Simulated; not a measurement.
All numbers below come from DFT PBE, scalar-relativistic, plane waves, PAW. All cells share a 420 eV cutoff and Γ-centred k meshes spaced at most about 0.3 Å⁻¹ (about 0.25 or finer for metals, 2π included). No spin polarisation.

Each guess is relaxed in cell and atoms at zero pressure, on a coarse mesh first where it starts far from rest and then on a converged one. The steps can't lower the symmetry of the start, but it can rise. Energies are static (0 K, no zero-point motion).

Two unrelaxed guesses for SnO3:

A.

```yaml
crystal:
  lattice:
    - [5.41983, 0.00000, 0.00000]
    - [-2.70991, 4.69371, 0.00000]
    - [0.00000, 0.00000, 4.35400]
  atoms:
    - { symbol: Sn, position: [0.66667, 0.33333, 0.25000] }
    - { symbol: Sn, position: [0.33333, 0.66667, 0.75000] }
    - { symbol: O, position: [0.32822, 0.16411, 0.75000] }
    - { symbol: O, position: [0.83589, 0.16411, 0.75000] }
    - { symbol: O, position: [0.83589, 0.67178, 0.75000] }
    - { symbol: O, position: [0.67178, 0.83589, 0.25000] }
    - { symbol: O, position: [0.16411, 0.83589, 0.25000] }
    - { symbol: O, position: [0.16411, 0.32822, 0.25000] }
```

B.

```yaml
crystal:
  lattice:
    - [4.91282, 0.00000, 0.00000]
    - [0.00000, 4.91282, 0.00000]
    - [0.00000, 0.00000, 4.91282]
  atoms:
    - { symbol: Sn, position: [0.50000, 0.50000, 0.50000] }
    - { symbol: Sn, position: [0.00000, 0.00000, 0.00000] }
    - { symbol: O, position: [0.18925, 0.50000, 0.50000] }
    - { symbol: O, position: [0.81075, 0.50000, 0.50000] }
    - { symbol: O, position: [0.50000, 0.18925, 0.50000] }
    - { symbol: O, position: [0.50000, 0.81075, 0.50000] }
    - { symbol: O, position: [0.50000, 0.50000, 0.18925] }
    - { symbol: O, position: [0.50000, 0.50000, 0.81075] }
```

Question: Where do they end, and which end is lower?

Answer: A ends lower, by 0.38 eV/atom. A: P6_3/mmc at 13.8 Å³/atom → P6_3/mmc at 11.0 Å³/atom; B: Pm-3m at 14.8 Å³/atom → Pm-3m at 27.6 Å³/atom. Counting O atoms around Sn (those within 1.25 times the shortest such distance or 1.15 times the sum of covalent radii; the shortest distance is added where it is long for a bond; a slash parts the counts of unlike sites), the end of A has Sn 6 and the end of B has Sn 6/24 from 4.3 Å. The end of B holds O–O pairs (shortest 1.32 Å, as in superoxide); in the end of A the shortest O–O distance is 2.19 Å. End of A. Conventional cell: a = 4.464 Å, c = 5.086 Å. Sn is surrounded by 6 O at 2.23 Å and 6 O at 2.84 Å; O is surrounded by 4 O at 2.19–2.28 Å, 2 Sn at 2.23 Å, 2 Sn at 2.84 Å and 4 O at 2.86 Å. End of B. Conventional cell: a = 6.043 Å. Around Sn on its first site lie 6 O at 2.36 Å; around Sn on its second site lie 24 O at 4.32 Å (long contacts); O has 1 O at 1.32 Å, 1 Sn at 2.36 Å, 4 O at 3.34 Å, 1 Sn at 3.68 Å and 4 Sn at 4.32 Å.

Ends held by symmetry can be saddle points. Neither end is the lowest form computed: that has space group P6_3/mmc (No. 194) and lies 0.49 eV/atom below the better end. Even the lowest of the cells shown lies +0.15 eV/atom against the elements. Weakly bound directions are ill-defined at this level, which has no dispersion term (P6_3/mmc), and this can change margins and order among such cells. Some structure types and database cells were kept out of the candidates from the start, so a known form may be missing.
